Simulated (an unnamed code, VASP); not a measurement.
## One calculation of InO, two programs

INCAR

```
SYSTEM = InO
PREC     = Accurate       ! precision mode
ENCUT    = 520            ! plane-wave cutoff, eV
EDIFF    = 1E-6           ! SCF threshold, eV
ISMEAR   = 0              ! smearing method
SIGMA    = 0.2            ! smearing width, eV
LREAL    = .FALSE.        ! projectors in reciprocal space
LASPH    = .TRUE.         ! aspherical terms in the spheres
NELM     = 60             ! most SCF steps
ALGO     = Fast           ! electronic algorithm
ISIF     = 2              ! what is computed and relaxed
LWAVE    = .FALSE.        ! write WAVECAR
LCHARG   = .TRUE.         ! write CHGCAR
LDIPOL   = .TRUE.       
IDIPOL   = 3            
DIPOL    = 0.5 0.5 0.309
GGA      = PE             ! functional
LELF     = .TRUE.         ! ELF
LVHAR    = .TRUE.       
LVACPOTAV= .TRUE.       
NBANDS   = 27             ! bands
```

The input KPOINTS:

```
regular mesh
0
G
  8 8 1
  0 0 0
```

File POSCAR:

```
InO
1.0
    7.1028182721      0.0000000000      0.0000000000
   -1.7757045680      3.0756105310      0.0000000000
    0.0000000000      0.0000000000     25.9136179200
In O
2 2
Direct
    0.5000000000      0.0000000000      0.3201887748
    0.0000000000      0.0000000000      0.3201887748
    0.3333333333      0.3333333333      0.2972472023
    0.8333333333      0.3333333333      0.2972472023
```

Input for the unnamed code:

```yaml
crystal:
  lattice:
    - [7.1028182721, 0.0, 0.0]
    - [-1.775704568, 3.075610531, 0.0]
    - [0.0, 0.0, 25.91361792]
  atoms:
    - { symbol: In, position: [0.5, 0.0, 0.3201887748] }
    - { symbol: In, position: [0.0, 0.0, 0.3201887748] }
    - { symbol: O, position: [0.3333333333, 0.3333333333, 0.2972472023] }
    - { symbol: O, position: [0.8333333333, 0.3333333333, 0.2972472023] }
  periodic: [true, true, false]
basis:
  ecutwfc: 420
kpoints:
  mp_grid: { grid: [8, 8, 1] }
hamiltonian:
  xc: pbe
scf:
  occupations: { method: gaussian, width: 0.2 }
  lower_state_search: "off"
output:
  forces: true
  stress: true
  eigenvalues: true
```

Alike in both runs: task single point; functional PBE; k mesh 8 × 8 × 1; occupations gaussian, width 0.2 eV; no spin polarisation.

|  | VASP | unnamed code |
| --- | --- | --- |
| version | VASP 6.6.1 | unnamed code |
| potentials or method | VASP PAW PBE potentials, release 64 (In_d, O) | scalar-relativistic, plane waves, PAW |
| plane-wave cutoff (eV) | 520 | 420 |
| valence electrons in the cell | 38 | 38 |

|  | VASP | unnamed code | unnamed code less VASP |
| --- | --- | --- | --- |
| gap on the k mesh at the Fermi level (eV) | none | none | - |
| rms of the force components (eV/Å) | 0.020 | 0.005 | -0.0145 |

Atom by atom the forces differ by 0.015 eV/Å (rms over components). A gap of «none» marks a metal or a gap that the smearing closes.

Time and hardware:

|  | unnamed code | VASP |
| --- | --- | --- |
| wall time | 14 s | not given |
| run on | 1 thread | 1 core |
| processor | Intel Xeon 6975P-C (Granite Rapids) | AMD EPYC 7R13 (Zen 3) |
| launch command | `dft run input.yaml --threads 1 --pin off --max-ram 2048MiB --backend cpu --events-out ev --progress --plain --runs-dir out` | `mpirun -np 1 vasp_std > vasp.out` |

Each run was timed once on a shared host, so it is rough. A time includes anything else that the run computed. The unnamed code was a development build.
